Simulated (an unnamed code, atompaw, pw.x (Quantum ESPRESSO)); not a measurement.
**hydrogen: does the PAW (atompaw) potential hold in the solid?**

| Item | Value |
| --- | --- |
| Element | H |
| Generator | atompaw 4.2.0.5 |
| Type | PAW |
| Functional | PBEsol |
| Relativity | scalar-relativistic |
| Frozen core | none |
| Valence charge | 1 |
| Reference configuration | 1s1 |
| Partial waves | 1s (bound): rc 1.30 bohr; 1s channel at 0.5 Ry: rc 1.30 bohr; 2p channel at 0.3 Ry: rc 1.30 bohr |
| Local potential | troulliermartins scheme with l = 2 at 0 Ry, radius 1.20 bohr |
| Core correction | none |
| Augmentation charge | sinc compensation charge, radius 1.15 bohr; PAW radius 1.30 bohr; waves and projectors: custom polynom2 7 10 vanderbiltortho |

Atomic tests: cutoffs needed: 10 Ry and 18 Ry (the cutoffs (Ry, on a coarse ladder) from which the occupation-weighted sum of valence levels, in a spherical-Bessel basis at the reference potential, stays within 10 and 1 mRy of its value at 400 Ry); ghost test: no extra level below or beside the all-electron valence levels (s, p, d, f tested) (spherical-Bessel basis up to 400 Ry, 20 bohr box); lowest eigenvalue of the overlap operator: 0.98 (s channel).

Crystal test: sc H in pw.x 7.5, no spin, 18³ k-points, Fermi–Dirac smearing 0.01 Ry, cutoffs 40/400 Ry. The reference is all-electron LAPW (unnamed code) with the same functional, mesh and smearing; V0 and B0 come from Birch–Murnaghan fits to the pressures at five volumes. Errors are pseudo minus all-electron; Δ is the rms difference of the E(V) curves that follow from these fits, minima aligned, over ±6 % about the mean V0. Mesh and smearing are coarse, so the numbers serve the comparison and aren't converged zero-temperature values; the lattice is a test structure that the element need not adopt.

All-electron: a0 = 1.447 Å (V0 = 3.03 Å³/atom), B0 = 107.4 GPa.

Q: How far does the potential miss the all-electron equation of state?

A: mean pressure error (GPa): +0.80; a0 (Å): 1.450; a0 error (%): +0.24; B0 error (%): -0.5; Δ (meV/atom): 0.5.

```json
{"V (Å³/atom)": "2.843", "P all-electron (GPa)": "7.51", "P pseudo (GPa)": "8.42"}
{"V (Å³/atom)": "2.918", "P all-electron (GPa)": "4.24", "P pseudo (GPa)": "5.10"}
{"V (Å³/atom)": "2.993", "P all-electron (GPa)": "1.30", "P pseudo (GPa)": "2.10"}
{"V (Å³/atom)": "3.068", "P all-electron (GPa)": "-1.34", "P pseudo (GPa)": "-0.59"}
{"V (Å³/atom)": "3.143", "P all-electron (GPa)": "-3.73", "P pseudo (GPa)": "-3.03"}
```

Q: At the middle volume, how do free energy and pressure move when the wave cutoff is lowered (ecutrho held at 400 Ry)?

A:

```csv
cutoff (Ry),shift of F (meV/atom),shift of P (GPa)
18,+4.1,-0.97
24,+0.4,-0.06
32,+0.1,-0.01
```

The 8 pw.x runs together took about 13 s on one core of a shared server CPU.
